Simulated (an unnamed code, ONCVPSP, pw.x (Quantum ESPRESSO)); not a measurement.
# Equation-of-state test of one ONCV potential (C (Z = 6))

- Element: carbon (C)
- Generator: ONCVPSP 4.0.1.1 (patched build)
- Type: optimised norm-conserving Vanderbilt (ONCV)
- Functional: PBE
- Relativity: scalar-relativistic
- Frozen core: [He]
- Valence charge: 4
- Reference configuration: 2s1.75 2p2.25
- Partial waves: 2s: rc 1.05 bohr, ncon 4, nbas 8, qcut 9.9 1/bohr, 1 projector; 2p: rc 3.00 bohr, ncon 3, nbas 7, qcut 6.9 1/bohr, 1 projector
- Local potential: polynomial inside 0.85 bohr (lpopt 3, dvloc0 1 Ha)
- Core correction: Teter function, fcfact 5.5, rcfact 1.05

Atomic tests: cutoffs needed: 22 Ha and 29 Ha (the cutoffs (Ha) at which the residual kinetic energy of the hardest occupied pseudo-wave falls to 1 and 0.1 mHa per electron); ghost test: no bound ghost flagged; no localised positive-energy state flagged; largest excitation error: +925 meV (all-electron minus pseudo) for 2s2 2p0, out of 4 test configurations.

Crystal test: fcc C in pw.x 7.5, no spin, 18³ k-points, Fermi–Dirac smearing 0.01 Ry, cutoffs 70/280 Ry. The reference is all-electron LAPW (unnamed code) with the same functional, mesh and smearing; V0 and B0 come from Birch–Murnaghan fits to the pressures at five volumes. Errors are pseudo minus all-electron; Δ is the rms difference of the E(V) curves that follow from these fits, minima aligned, over ±6 % about the mean V0. Mesh and smearing are coarse, so the numbers serve the comparison and aren't converged zero-temperature values; the lattice is a test structure that the element need not adopt.

All-electron: a0 = 3.083 Å (V0 = 7.33 Å³/atom), B0 = 151.8 GPa.

How far does the potential miss the all-electron equation of state?

mean pressure error (GPa): +5.48; a0 (Å): 3.122; a0 error (%): +1.27; B0 error (%): -8.7; Δ (meV/atom): 8.9. The largest radius (3.00 bohr) exceeds half the bond length (2.07 bohr), so the spheres overlap, which is one possible source of error among others. This is a poor potential for the solid.

```csv
V (Å³/atom),P all-electron (GPa),P pseudo (GPa)
7.083,5.44,11.22
7.270,1.19,6.84
7.456,-2.58,2.92
7.642,-5.94,-0.60
7.829,-8.92,-3.76
```

At the middle volume, how do free energy and pressure move when the wave cutoff is lowered (ecutrho kept at four times it)?

| cutoff (Ry) | shift of F (meV/atom) | shift of P (GPa) |
| --- | --- | --- |
| 32 | +296.5 | -17.85 |
| 42 | +74.3 | -6.53 |
| 56 | +8.3 | -1.05 |

The run at the middle volume (195 k-points, 5 iterations) took about 14 s on one core of a shared host (Neoverse-N1, 64 threads, 124 GiB, load 57).
